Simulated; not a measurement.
## Two states of KRb2VF6

```
Rb K F V
1.0
     0.09260    4.23698    4.39437
     4.28727    0.04492    4.44206
     4.36173    4.35912   -0.02954
Rb K F V
2 1 6 1
Direct
  0.23663 0.21033 0.28767
  0.73087 0.78699 0.72823
  0.51667 0.48153 0.48637
  0.78186 0.26192 0.21827
  0.21425 0.79631 0.20179
  0.26306 0.72398 0.77461
  0.73962 0.24333 0.79531
  0.22225 0.20675 0.78842
  0.79033 0.77947 0.19506
  0.00553 0.98126 0.99144
```

The numbers come from plane-wave PAW DFT: r2SCAN, 500 eV, 4×4×4 (shifted by 0, 0.5, 0.5 steps) k points, gaussian occupations (width 0.0578 eV). Nothing was relaxed.

State A: no moments (no spin polarisation). State B: V10 up (collinear spin).

Task: Compare the two self-consistent states.

Result: State B is lower by 180.8 meV an atom at zero smearing; in free energy at this smearing B lies -178.0 meV an atom from A.

| state | free energy (meV/atom) | largest moment in a small sphere (μB) | net moment (μB/cell) | gap on mesh (eV) | pressure (GPa) | largest force (eV/Å) |
| --- | --- | --- | --- | --- | --- | --- |
| A | 178.0 | 0.00 | 0.00 | metal | 3.9 | 3.65 |
| B | 0.0 | 1.43 | 2.00 | 1.12 | 4.4 | 3.61 |

Origin: a strained cell with displaced atoms, so it need not be a known compound. Caveats: an odd or shifted mesh can miss the band edges, so this level's true gap may be smaller; atoms or cell far from equilibrium; the Fermi level lies in a narrow band between gaps, which spin or distortion may split; correlation that this level lacks may open a gap in such a compound; the k mesh is coarse if the cell is a metal.

Of two timed runs behind this (inputs of 10 atoms), the shorter took 68 s of wall time and the longer 2.4 min, on 2 threads (processor not recorded). The program was a development build.
